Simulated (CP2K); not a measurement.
Crystal: GaF.

```
Ga F
1.0
     2.88766    0.00000    0.00000
     0.00000    2.88766    0.00000
     0.00000    0.00000    3.91613
Ga F
1 1
Direct
  0.00000 0.00000 0.00000
  0.50000 0.50000 0.50000
```

The cell was built by a generator and needn't be a form met in nature.

Base run:

```yaml
Program: CP2K 2026.2
Functional: SCAN
Potentials_or_basis: POTENTIAL_UZH Ga GTH-PBE-q13, F GTH-PBE-q7; TZVP-MOLOPT-PBE-GTH basis
Density_cutoff: 14966 eV
k_mesh: 9 × 9 × 7
Occupations: fermi-dirac, width 0.05 eV
Spin: no spin polarisation
```

Its results: band gap on the k mesh 0.49 eV, indirect (least direct gap 1.68 eV); pressure -6.1 GPa.

The run is repeated on the same cell with these changes: functional from SCAN to WC. What comes out?

Band gap on the k mesh 0.33 eV, indirect (least direct gap 1.54 eV); pressure -7.0 GPa.

SCAN gives the wider gap, since meta-GGAs in the generalised Kohn-Sham scheme recover part of the derivative discontinuity.

Caveats: the potentials were made for another functional, which shifts forces and pressure; an odd mesh through Γ misses points on the zone boundary, where band edges often lie; the basis of atomic orbitals isn't converged, which shifts pressures, moduli and gaps.

Wall-clock times with 2 atoms in the input: WC single point, 60 s; SCAN single point, 2 min. They ran on one thread of Arm Neoverse V2. Launch command: `OMP_NUM_THREADS=1 cp2k.psmp -i gaf_scf.inp -o gaf_scf.out`. The times give a sense of scale, and aren't a controlled comparison. The hosts were shared with other jobs, which can slow a run.
